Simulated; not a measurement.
Electrostatic potentials at the Ti nuclei in Ti₆Ge₅

Cell: a diffraction structure from the COD, ions relaxed with PBE at fixed cell.

Space group Ibam (No. 72); a = 7.9540, b = 16.9150, c = 5.2330 Å.

| site | Wyckoff | site symmetry | x | y | z |
| --- | --- | --- | --- | --- | --- |
| Ti1 | 8j | ..m | 0.1126 | 0.1417 | 0.0000 |
| Ti5 | 8j | ..m | 0.2423 | 0.4369 | 0.0000 |
| Ti9 | 8g | .2. | 0.5000 | 0.8085 | 0.2500 |
| Ge13 | 8j | ..m | 0.2992 | 0.2889 | 0.0000 |
| Ge17 | 8j | ..m | 0.4025 | 0.0679 | 0.0000 |
| Ge21 | 4a | 222 | 0.0000 | 0.0000 | 0.7500 |

One atom of each set is listed; the run and its k-mesh use a cell of 22 atoms with edges of 9.71, 9.71, 9.71 Å.

All values are calculated (DFT, r2SCAN, plane waves and PAW, scalar-relativistic, 500 eV cutoff, Γ-centred 8×8×8 k-points, Fermi–Dirac smearing 0.05 eV), not measured.

The potential at a nucleus is that of all electrons and the other nuclei. A higher potential binds the core electrons more strongly, so differences between sites of one element are the initial-state part of core-level shifts.

(1) Rank the Ti sites by the potential at the nucleus, lowest first, and give each against the lowest.
A. Ti1: 7 Ge at 2.62–2.95 Å; also 7 Ti at 3.15–3.24 Å
B. Ti5: 7 Ge at 2.50–2.86 Å; also 4 Ti at 3.15–3.18 Å
C. Ti9: 6 Ge at 2.59–2.74 Å, 2 Ti at 2.62 Å

## Answers

(1) C (0.00 V), B (0.44 V), A (1.05 V).

Run time: a run of the calculation behind this (22 atoms in its input) took 6 min (wall time) on 4 threads of Arm Neoverse V1, with a peak memory of 5.9 GiB. Command: `dft run input.yaml --threads 4 --pin off --max-ram 8192MiB --backend cpu --events-out ev --progress --plain --runs-dir out`. The host was shared with other jobs. The program was a development build.
